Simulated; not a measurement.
Below is a relaxed structure of TiSi2N3. The cell was found from a structure generator's guess, not taken from experiment.

The calculation used DFT PBE, scalar-relativistic, plane waves, PAW. Cutoff 420 eV, Γ-centred mesh, Gaussian smearing, no spin polarisation.

```cif
data_structure
_symmetry_space_group_name_H-M 'P 1'
_symmetry_Int_Tables_number 1
_cell_length_a 6.7647
_cell_length_b 6.7647
_cell_length_c 6.7647
_cell_angle_alpha 154.767
_cell_angle_beta 154.767
_cell_angle_gamma 35.985
_cell_volume 56.19
loop_
_atom_site_label
_atom_site_type_symbol
_atom_site_fract_x
_atom_site_fract_y
_atom_site_fract_z
_atom_site_occupancy
Ti1 Ti 0.50000 0.50000 0.00000 1
Si1 Si 0.83329 0.83329 0.00000 1
Si2 Si 0.16671 0.16671 0.00000 1
N1 N 0.00000 0.00000 0.00000 1
N2 N 0.67432 0.67432 0.00000 1
N3 N 0.32568 0.32568 0.00000 1
```

Formation energies are uncorrected and refer to the elements' standard structures at the same level (N₂ as a molecule).

**Question.** Find its symmetry and describe it.

**Answer.** I4/mmm (No. 139), with Ti and Si ordered on rock salt sites. Conventional cell: a = 2.955 Å, c = 12.868 Å. Ti has 4 N at 2.09 Å and 2 N at 2.24 Å; Si is surrounded by 6 N at 2.05–2.15 Å; N on a site of symmetry 4/mmm is surrounded by 4 Ti at 2.09 Å and 2 Si at 2.15 Å; around N on a site of symmetry 4mm lie 5 Si at 2.05–2.09 Å and 1 Ti at 2.24 Å.

**Question.** How far does it lie from the elements in energy?

**Answer.** −0.22 eV/atom.

**Question.** Is it a metal?

**Answer.** Yes, bands cross the Fermi level on the 18×18×18 mesh.

The last run used an 18×18×18 mesh for its 6-atom cell and Gaussian smearing of 0.10 eV. Symmetry constrained the relaxation, so the result can be a saddle point. Another cell of TiSi2N3 relaxed alike, in Cm, lies 0.51 eV/atom lower, so this cell isn't the stable form at this level.

Wall-clock times with 6 atoms in the input, where recorded: PBE single point, 13 s; PBE cell relaxation (3 runs), 64 s to 7.2 min each. They ran on one thread of Intel Xeon 6975P-C (Granite Rapids). Launch command: `dft run input.yaml --threads 1 --pin off --max-ram 2560MiB --backend cpu --events-out ev --progress --plain --runs-dir out`. This isn't a like-for-like benchmark. The hosts were shared with other jobs. The program was a development build.
